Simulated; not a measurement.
# Defects and dopants in Yb3PbO

Calculated with a plane-wave PAW code (scalar-relativistic, PAW set soft_2), not measured. The host crystal, relaxed (Kohn–Sham gap 0.00 eV):

```xyz
5
Lattice="4.7387 0.0000 0.0000 0.0000 4.7387 0.0000 0.0000 0.0000 4.7387" Properties=species:S:1:pos:R:3 pbc="T T T"
Yb    0.0000    2.3693    2.3693
Yb    2.3693    0.0000    2.3693
Yb    2.3693    2.3693    0.0000
Pb    0.0000    0.0000    0.0000
O     2.3693    2.3693    2.3693
```

Atoms are relaxed in small periodic supercells at the host's cell. Formation energies are those of the neutral defect, with atoms from and to the elements' standard states and no corrections; they are left out where an element with a U changes, an open 4f shell is known to end too high at times, atoms moved far or the cell holds a carrier in a band. Distances are those to the atoms of the nearest element, out to 1.25 times the shortest (mean and range); atoms of other elements can lie among them. They are left out where the atom moved off its site or the cell is too small to hold the shell. Moments under 0.05 μB aren't shown.

| defect | method | host atoms | formation energy (eV) | nearest element, host → defect (Å) | notes |
| --- | --- | --- | --- | --- | --- |
| O interstitial | PBEsol | 20 | -2.70 | 3 Yb: 2.05 → 2.11 | b c |
| O vacancy | PBEsol | 20 | ? | ? | a |
| Pb vacancy | PBEsol | 20 | 4.05 | 12 Yb: 3.35 → 3.35 | a |

Notes: a, atoms kept the symmetry of the start, so a distorted state could lie lower; b, one start alone; c, one start site alone, and another structure may lie lower.

Problem. Fill in the withheld row.

Solution. formation energy (eV): 6.59; nearest element, host → defect (Å): 6 Yb: 2.37 → 2.41.

Among the PBEsol rows the formation energy rises in the order O interstitial (-2.70), Pb vacancy (4.05), O vacancy (6.59).

Caveats: 4f shell without a U, which puts 4f levels too near the Fermi level; small cells.

Wall-clock times, where recorded: PBEsol single point (3 runs, 20 atoms), 2.6 to 7.5 s each; PBEsol cell relaxation (3 runs, 5 atoms), 6.8 to 11 s each; PBEsol relaxation (3 runs, 19 to 21 atoms), 6 s to 4.1 min each. They ran on 8 threads of various Arm Neoverse and Intel Xeon processors. Launch command: `dft run input.yaml --threads 8 --pin off --max-ram 14336MiB --backend cpu --events-out ev --progress --plain --runs-dir out`. This isn't a like-for-like benchmark. The machines were shared with other jobs. The program was a development build.
